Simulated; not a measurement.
Structure search for Bi2P

These are results of DFT PBE, scalar-relativistic, plane waves, PAW, not measurements. Settings: cutoff 420 eV, Γ-centred meshes spaced at most about 0.3 Å⁻¹, and about 0.25 Å⁻¹ or finer for metals (2π included), Gaussian smearing. No spin polarisation.

Energies over the elements count from the elements' standard structures at the same level, with no fitted energy shifts. The references include black phosphorus.

Temperature and zero-point effects are left out. Only the structures computed here compete, so a lower one can exist. Spin–orbit coupling, which can matter for Bi, is left out. In C2/m, Fmmm an odd number of electrons in the primitive cell allows no gap without spin; a larger cell or a magnetic state could open one. The reference form of P is held partly by dispersion forces, which this level lacks.

Invented guesses were relaxed alike, and ends that match in structure were merged. ΔE counts from the first row. Coordination counts P atoms around Bi (those within 1.25 times the shortest such distance or 1.15 times the sum of covalent radii). The ends were matched against large subsets of the Crystallography Open Database and the Materials Project, so a missing match doesn't prove that a structure is unreported.

```tsv
#	reached from	type and space group	atoms	Å³/atom	coordination	ΔE (meV/atom)	gap on mesh (eV)	in databases
1	anti-CuCl2 type (C2/m)	C2/m (No. 12)	3	27.6	Bi 3	0	0.00	no match
2	marcasite type (Pnnm)	Pnnm (No. 58)	6	28.8	Bi 3	44	0.00	no match
3	4-, 6-connected net, elements by coordination	Fmmm (No. 69)	3	32.9	Bi 2	289	0.00	no match
```

The lowest: Space group C2/m (No. 12), monoclinic, a = 6.653 Å, b = 3.826 Å, c = 6.904 Å, β = 109.4°. Bi is surrounded by 3 P at 2.87 Å; P is surrounded by 6 Bi at 2.87 Å. Its energy over the elements is +0.18 eV/atom. A positive value: parting into the elements would lower its energy. An observed structure of this formula, if there is one, may be missing.

Space group C2/m (No. 12). a = 6.653 Å, b = 3.826 Å, c = 6.904 Å, α = 90.00°, β = 109.45°, γ = 90.00°
```json
{"atom": "Bi", "site": "4i", "symmetry": "m", "x": "0.7639", "y": "0.0000", "z": "0.2808"}
{"atom": "P", "site": "2a", "symmetry": "2/m", "x": "0.0000", "y": "0.0000", "z": "0.0000"}
```

The second: Space group Pnnm (No. 58), orthorhombic, a = 5.854 Å, b = 7.801 Å, c = 3.786 Å. Around Bi lie 3 P at 2.86–2.97 Å and 1 Bi at 3.20 Å; P has 6 Bi at 2.86–2.97 Å. Counting P atoms around Bi, the first and the second both have Bi 3. Cells relaxed within their symmetry can be saddle points.

```yaml
crystal:
  lattice:
    - [5.85377, 0.00000, 0.00000]
    - [0.00000, 7.80063, 0.00000]
    - [0.00000, 0.00000, 3.78594]
  atoms:
    - { symbol: Bi, position: [0.18968, 0.35274, 0.00000] }
    - { symbol: Bi, position: [0.81032, 0.64726, 0.00000] }
    - { symbol: Bi, position: [0.68968, 0.14726, 0.50000] }
    - { symbol: Bi, position: [0.31032, 0.85274, 0.50000] }
    - { symbol: P, position: [0.00000, 0.00000, 0.00000] }
    - { symbol: P, position: [0.50000, 0.50000, 0.50000] }
```

Some structure types and database cells were kept out of the candidates from the start, so a known form may be missing.
